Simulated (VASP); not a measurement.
Crystal: Ge3P4.

```
Ge P
1.0
    -2.67075    2.73368    5.28500
     2.61679   -2.64665    5.21467
     5.27717    5.22898  -10.48316
Ge P
6 8
Direct
  0.29445 0.74827 0.25481
  0.22394 0.78605 0.76248
  0.71760 0.25179 0.23732
  0.76194 0.23975 0.75428
  0.52583 0.49486 0.00291
  0.48743 0.51860 0.50639
  0.88175 0.35525 0.01671
  0.89864 0.36825 0.51403
  0.31642 0.84965 0.98030
  0.35434 0.91381 0.51584
  0.70224 0.67213 0.29467
  0.65722 0.65022 0.76590
  0.12380 0.12711 0.24574
  0.11953 0.09117 0.69968
```

The cell was built by a generator and needn't be a form met in nature.

| Property | Result |
| --- | --- |
| Program | VASP 6.6.1 |
| Task | relaxation of cell and atoms |
| Functional | PBE |
| Potentials or basis | VASP PAW PBE potentials, release 64 (Ge_d, P) |
| Cutoff | 520 eV |
| k mesh | 5 × 5 × 5 |
| Occupations | gaussian, width 0.15 eV |
| Spin | no spin polarisation |

At the start: pressure 1.3 GPa; volume 21.08 Å³/atom.

**Question.** How do energy, volume and symmetry change on relaxing?

**Answer.** Over 39 steps the energy falls by 147.2 meV/atom and the volume is 20.98 Å³/atom (-0.4 %); space group Ama2 (No. 40, to 0.05 Å).

Step by step:
```tsv
step	energy change (eV)	largest force (eV/Å)	pressure (GPa)	volume (Å³)
1	0.0000	3.6256	1.26	295.07
2	-1.5383	1.2913	-2.13	302.17
3	-1.5638	1.2103	-2.41	303.37
4	-1.8454	0.5795	-1.20	290.21
5	-1.8114	0.7824	0.89	286.91
6	-1.8366	0.6378	1.75	288.80
7	-1.8427	0.5951	0.35	289.62
8	-1.9488	0.3552	0.98	288.86
9	-1.9599	0.3768	1.12	288.48
10	-2.0016	0.3404	-0.53	295.03
11	-2.0026	0.3403	-0.50	294.28
12	-2.0257	0.1625	-0.14	293.29
13	-2.0276	0.2062	-0.05	292.94
14	-2.0379	0.1271	-0.17	292.25
15	-2.0394	0.1685	0.06	291.56
16	-2.0451	0.1481	0.43	291.31
17	-2.0459	0.1993	0.76	290.71
18	-2.0479	0.1723	0.70	291.01
19	-2.0534	0.1313	0.17	292.10
20	-2.0544	0.1175	0.09	292.43
21	-2.0555	0.1254	0.23	293.09
22	-2.0541	0.1774	-0.56	294.41
23	-2.0556	0.1379	-0.26	293.40
24	-2.0556	0.1319	0.14	293.24
25	-2.0556	0.1347	0.01	293.32
26	-2.0578	0.0838	-0.03	293.50
27	-2.0590	0.0474	-0.07	293.67
28	-2.0583	0.0969	-0.02	294.03
29	-2.0592	0.0495	-0.09	293.79
30	-2.0599	0.0452	0.03	293.57
31	-2.0601	0.0453	0.03	293.47
32	-2.0603	0.0492	0.09	293.28
33	-2.0608	0.0405	-0.03	293.47
34	-2.0610	0.0319	-0.07	293.66
35	-2.0609	0.0563	-0.18	294.03
36	-2.0611	0.0393	-0.04	293.74
37	-2.0611	0.0447	-0.15	293.89
38	-2.0611	0.0430	-0.06	293.80
39	-2.0615	0.0288	-0.10	293.75
```

Final structure:
```cif
data_structure
_symmetry_space_group_name_H-M 'P 1'
_symmetry_Int_Tables_number 1
_cell_length_a 6.4661
_cell_length_b 6.4656
_cell_length_c 12.9316
_cell_angle_alpha 131.870
_cell_angle_beta 131.879
_cell_angle_gamma 70.421
_cell_volume 293.75
loop_
_atom_site_label
_atom_site_type_symbol
_atom_site_fract_x
_atom_site_fract_y
_atom_site_fract_z
_atom_site_occupancy
Ge1 Ge 0.25664 0.75733 0.25452 1
Ge2 Ge 0.25257 0.75210 0.75298 1
Ge3 Ge 0.75246 0.25281 0.25306 1
Ge4 Ge 0.75760 0.25713 0.75446 1
Ge5 Ge 0.50706 0.50108 0.00312 1
Ge6 Ge 0.50208 0.50817 0.50405 1
P1 P 0.89661 0.33989 0.00420 1
P2 P 0.88850 0.33815 0.50289 1
P3 P 0.33831 0.88887 0.00299 1
P4 P 0.34066 0.89722 0.50482 1
P5 P 0.67094 0.66814 0.27986 1
P6 P 0.66873 0.67240 0.78062 1
P7 P 0.11528 0.11924 0.22739 1
P8 P 0.11770 0.11440 0.72609 1
```

Timing: the PBE cell relaxation behind this (14 atoms in its input) needed 32 min of wall time on 8 MPI ranks of AMD EPYC 9R45 (Zen 5). Command: `mpirun -np 8 vasp_std > vasp.out`. The host was shared with other jobs, which can slow a run.
